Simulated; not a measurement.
CoP in the zincblende structure

Level of theory: DFT, PBE, scalar-relativistic, collinear spin; plane waves to 420 eV with PAW datasets, Γ-centred 12×12×12 mesh, 0.05 eV Gaussian smearing. The datasets are the program's generated set soft_2.

```yaml
crystal:
  lattice:
    - [0.00000, 2.48467, 2.48467]
    - [2.48467, 0.00000, 2.48467]
    - [2.48467, 2.48467, 0.00000]
  atoms:
    - { symbol: Co, position: [0.00000, 0.00000, 0.00000] }
    - { symbol: P, position: [0.25000, 0.25000, 0.25000] }
```

The start was a prototype's sites filled with these elements. The Crystallography Open Database lists the compound in space group Pnma, so this is a trial structure.

Magnetic state: non-magnetic, site spin moments none.

Cell and atoms are those of this level's equilibrium.

The cell has space group F-43m (read at 0.01 Å). In it the stress is 0.00, 0.00, 0.00, 0.00, 0.00, 0.00 GPa and the largest force component 0.000 eV/Å. Each change below starts from this cell, without further relaxation. Stress is in GPa, positive in compression, in the order xx, yy, zz, yz, xz, xy; energies are counted from the cell above and are free energies with the smearing's entropy, which match forces and stress in a metal.

**Question.** One atom was moved along a Cartesian axis, and these forces appeared. Which atom, and about how far?
| atom | Fx (eV/Å) | Fy | Fz |
| --- | --- | --- | --- |
| Co1 | 0.000 | 0.000 | 0.618 |
| P2 | 0.000 | 0.000 | -0.618 |

**Answer.** Atom 2 (P) is moved by 0.05 Å along z; the energy changes by 15.2 meV per cell. Moving the other atom the opposite way is the same thing.

**Question.** One atom was moved along a Cartesian axis, and these forces appeared. Which atom, and about how far?
| atom | Fx (eV/Å) | Fy | Fz |
| --- | --- | --- | --- |
| Co1 | 0.000 | 0.000 | -2.555 |
| P2 | 0.000 | 0.000 | 2.555 |

**Answer.** Atom 1 (Co) is moved by 0.20 Å along z; the energy changes by 255.8 meV per cell. Moving the other atom the opposite way is the same thing.

**Question.** What stress follows from an engineering strain of -2 % in xz, atoms carried along?

**Answer.** 0.03, 0.08, 0.03, 0.00, 0.88, 0.00 GPa; the energy changes by 1.6 meV per cell.
```tsv
atom	Fx (eV/Å)	Fy	Fz
Co1	0.000	-0.251	0.000
P2	0.000	0.251	0.000
```
The change of the stress over the strain gives a clamped-atom stiffness of about 44 GPa for this component.
In a harmonic crystal the energy would rise by V(½Cε² − σ₀ε), with σ₀ the stress of the unstrained cell, = 1.7 meV, close to the run's value; the rest is anharmonic or numerical.

**Question.** A single strain component, atoms carried along, gave the stress 2.78, 2.82, 2.82, 0.00, 0.00, 0.00. Which component, and about how large?

**Answer.** An engineering strain of -2 % in xx; the energy changes by 5.3 meV per cell.

**Question.** All atoms and the cell are disturbed at random:
```
CELL_PARAMETERS angstrom
0.02138 2.48170 2.48958
2.52441 -0.00980 2.52077
2.49829 2.48676 0.01632
ATOMIC_POSITIONS crystal
Co 0.02772 0.01092 0.00727
P 0.22228 0.23908 0.24273
```
Give the energy change, the stress and the forces.

**Answer.** 583.7 meV per cell; stress 7.20, 4.45, 3.87, 9.67, 12.76, 14.52 GPa.
```
atom  Fx (eV/Å)      Fy      Fz
 Co1     -2.643  -2.879  -3.225
  P2      2.643   2.879   3.225
```

**Question.** All atoms and the cell are disturbed at random:
```xyz
2
Lattice="0.0091 2.5130 2.4990 2.5085 0.0204 2.4877 2.5189 2.5121 0.0100" Properties=species:S:1:pos:R:3 pbc="T T T"
Co   -0.0225   -0.0481    0.0020
P     1.2817    1.3095    1.2472
```
Give the energy change, the stress and the forces.

**Answer.** 74.9 meV per cell; stress -1.29, -2.01, -0.99, -2.91, -5.45, 0.47 GPa.
| atom | Fx (eV/Å) | Fy | Fz |
| --- | --- | --- | --- |
| Co1 | 0.646 | 1.158 | -0.141 |
| P2 | -0.646 | -1.158 | 0.141 |

Cost: 7 timed runs behind this (inputs of 2 atoms) took 11 to 59 s of wall time each (median 20 s), on 2 threads of Arm Neoverse V2. Launch command: `dft run input.yaml --threads 2 --pin off --max-ram 2662MiB --backend cpu --events-out ev --progress --plain --runs-dir out`. The hosts were shared, and the program was a development build.
